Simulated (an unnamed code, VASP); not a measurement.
## ZnS: VASP beside the unnamed code

```
CELL_PARAMETERS angstrom
9.65976 0.00000 0.00000
-4.82988 8.36559 0.00000
0.00000 0.00000 3.98323
ATOMIC_POSITIONS crystal
Zn 0.92873 0.46437 0.00000
Zn 0.53563 0.46437 0.00000
Zn 0.53563 0.07127 0.00000
S 0.48986 0.97972 0.50000
S 0.48986 0.51014 0.50000
S 0.02028 0.51014 0.50000
```

Alike in both runs: functional PBE; k mesh 6 × 6 × 8; occupations gaussian, width 0.02 eV; no spin polarisation.

The unnamed code relaxed the structure, and its values are those at the end. VASP's run is a single point on that final structure, the one shown.

```csv
,VASP,unnamed code
version,VASP 6.6.1,unnamed code
potentials or method,"VASP PAW PBE potentials, release 64 (Zn, S)","scalar-relativistic, plane waves, PAW"
plane-wave cutoff (eV),520,420
valence electrons in the cell,54,54
```

```tsv
	VASP	unnamed code	unnamed code less VASP
gap on the k mesh at the Fermi level (eV)	1.09	1.08	-0.008
least direct gap on the mesh (eV)	1.09	1.08	-0.008
pressure (GPa)	0.1	0.0	-0.05
rms of the force components (eV/Å)	0.014	0.001	-0.0130
```

With one functional, cell and mesh, what is left measures potentials, basis and numerics.

A k mesh can miss the band edges. PBE gaps usually lie below the measured ones, often by a third to a half.

Cost of the runs:

|  | VASP | unnamed code |
| --- | --- | --- |
| wall time | not given | 51 s |
| run on | 1 core | 1 thread |
| processor | Intel Xeon Platinum 8488C (Sapphire Rapids) | Intel Xeon Platinum 8375C (Ice Lake) |
| launch command | `mpirun -np 1 vasp_std > vasp.out` | `dft run input.yaml --threads 1 --pin off --max-ram 2560MiB --backend cpu --events-out ev --progress --plain --runs-dir out` |

Each run was timed once on a shared host, so it is rough. The unnamed code's time covers its whole relaxation, of 2 steps. The unnamed code was a development build. These times show the scale of the cost.
